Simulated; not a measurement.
The calculation used an electronic-structure code, DFT PBE, scalar-relativistic, plane waves, PAW, and for the lanthanide a 4f-in-core norm-conserving potential. Cutoff 690 eV, Γ-centred meshes of about 0.25 Å⁻¹ or finer for metals and 0.3 Å⁻¹ for insulators (2π included), Gaussian smearing. No spin polarisation.

Temperature and zero-point effects are left out.

Two forms of TbSi₃W₂ were relaxed alike.

A.

Space group P-3m1 (No. 164). a = 4.253 Å, b = 4.253 Å, c = 6.738 Å, α = 90.00°, β = 90.00°, γ = 120.00°
```tsv
atom	site	symmetry	x	y	z
Tb	1b	-3m.	0.0000	0.0000	0.5000
Si	2d	3m.	0.3333	0.6667	0.2539
Si	1a	-3m.	0.0000	0.0000	0.0000
W	2d	3m.	0.3333	0.6667	0.8783
```

B.

Space group P6/mmm (No. 191). a = 5.326 Å, b = 5.326 Å, c = 4.122 Å, α = 90.00°, β = 90.00°, γ = 120.00°
| atom | site | symmetry | x | y | z |
| --- | --- | --- | --- | --- | --- |
| Tb | 1a | 6/mmm | 0.0000 | 0.0000 | 0.0000 |
| Si | 3g | mmm | 0.5000 | 0.5000 | 0.5000 |
| W | 2c | -6m2 | 0.3333 | 0.6667 | 0.0000 |

Question: Which is lower in energy, and by how much?

Answer: A is lower, by 67 meV/atom. A has space group P-3m1 (No. 164), 17.6 Å³/atom and no gap on its mesh; B has space group P6/mmm (No. 191), 16.9 Å³/atom and no gap. Counting Si atoms around Tb and W (those within 1.25 times the shortest such distance or 1.15 times the sum of covalent radii, 1.27 where that leaves under three; a plus sign parts nearer from farther groups), A has Tb 6+2, W 7 and B has Tb 12, W 6. The lower one is the more open, so pressure narrows the difference. Both come from trial cells of a structure search, whose lowest cell (P2_1/m, 17.6 Å³/atom) lies 14 meV/atom below the lower of the two.

These runs have no spin–orbit coupling, which can matter for W. A has imaginary phonons (to 106i cm⁻¹), so it is a saddle point at this level. A kick in its own cell came back all the same. Other cells relaxed within their symmetry can be saddle points. Some types were kept out of the candidates beforehand, so the set may lack a known form.

The lanthanide is trivalent by construction, without f bands, f moments or other valences.

Wall times, where recorded: PBE cell relaxation (3 runs, 6 to 12 atoms), 46 s to 3.4 min each on 1 to 4 threads; PBE phonon run, 13 min on 3 threads. They ran on Arm Neoverse V2. Launch command of the longest: `dft run input.yaml --threads 3 --pin off --max-ram 8448MiB --backend cpu --events-out ev --progress --plain --runs-dir out`. Each time covers all that its run computed. The hosts were shared with other jobs. The program was a development build.
